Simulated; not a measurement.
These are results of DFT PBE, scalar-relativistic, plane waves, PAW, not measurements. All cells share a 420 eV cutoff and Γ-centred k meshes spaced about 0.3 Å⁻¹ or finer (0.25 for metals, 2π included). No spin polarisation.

These are static total energies at zero pressure.

Two forms of Sc₂GeTe₅ were relaxed alike.

A.

```
CELL_PARAMETERS angstrom
4.03120 0.00000 0.00000
-2.01560 3.49112 0.00000
0.00000 0.00000 18.35263
ATOMIC_POSITIONS crystal
Sc 0.66667 0.33333 0.10578
Sc 0.33333 0.66667 0.89422
Ge 0.00000 0.00000 0.50000
Te 0.66667 0.33333 0.40827
Te 0.33333 0.66667 0.59173
Te 0.33333 0.66667 0.19319
Te 0.66667 0.33333 0.80681
Te 0.00000 0.00000 0.00000
```

B.

```
CELL_PARAMETERS angstrom
8.04101 0.00000 0.00000
0.00000 12.67143 0.00000
0.00000 0.00000 4.26406
ATOMIC_POSITIONS crystal
Sc 0.42840 0.16765 0.50000
Sc 0.57159 0.83235 0.50000
Sc 0.07160 0.66765 0.50000
Sc 0.92841 0.33235 0.50000
Ge 0.50000 0.50000 0.00000
Ge 0.00000 0.00000 0.00000
Te 0.36070 0.71174 0.00000
Te 0.63930 0.28826 0.00000
Te 0.72058 0.54431 0.50000
Te 0.27942 0.45569 0.50000
Te 0.50000 0.00000 0.00000
Te 0.13930 0.21174 0.00000
Te 0.86070 0.78826 0.00000
Te 0.77942 0.04431 0.50000
Te 0.22058 0.95569 0.50000
Te 0.00000 0.50000 0.00000
```

Task: Which is lower in energy, and by how much?

Result: A is lower, by 95 meV/atom. A has space group P-3m1 (No. 164), 32.3 Å³/atom and no gap on its mesh; B has space group Pbam (No. 55), 27.2 Å³/atom and no gap. Counting Te atoms around Ge and Sc (those within 1.25 times the shortest such distance or 1.15 times the sum of covalent radii), A has Sc 6, Ge 6 and B has Sc 8, Ge 6. In A, Sc is surrounded by 3 Te at 2.83 Å and 3 Te at 3.03 Å; Ge has 6 Te at 2.87 Å; Te on a site of symmetry 3m is surrounded by 3 Ge at 2.87 Å; 2 more sites not described. In B, around Sc lie 8 Te at 3.06–3.23 Å; Ge is surrounded by 6 Te at 2.83–2.91 Å; around Te on a site of symmetry m lie 1 Ge at 2.91 Å and 4 Sc at 3.12–3.20 Å; 2 more sites not described. Both come from trial cells of a structure search.

No dispersion correction is applied, so the spacing and binding between layers, chains or molecules are poorly described (P-3m1), and this can change margins and order among such cells. Spin–orbit coupling, which can matter for Te, is left out. Trial moments fell under 0.15 μB along the way in P-3m1 and Pbam; another start might hold them. With atoms moved at random, A came back. B had no clear such test and can be a saddle point.

Wall time of the runs with 8 to 16 atoms in the input, where recorded: PBE single point (2 runs), 14 s to 1.8 min each; PBE cell relaxation (2 runs), 2.4 to 14 min each. They ran on one thread of Intel Xeon 6975P-C (Granite Rapids). Launch command: `dft run input.yaml --threads 1 --pin off --max-ram 2560MiB --backend cpu --events-out ev --progress --plain --runs-dir out`. Each time covers all that its run computed. The hosts were shared, and the program was a development build.
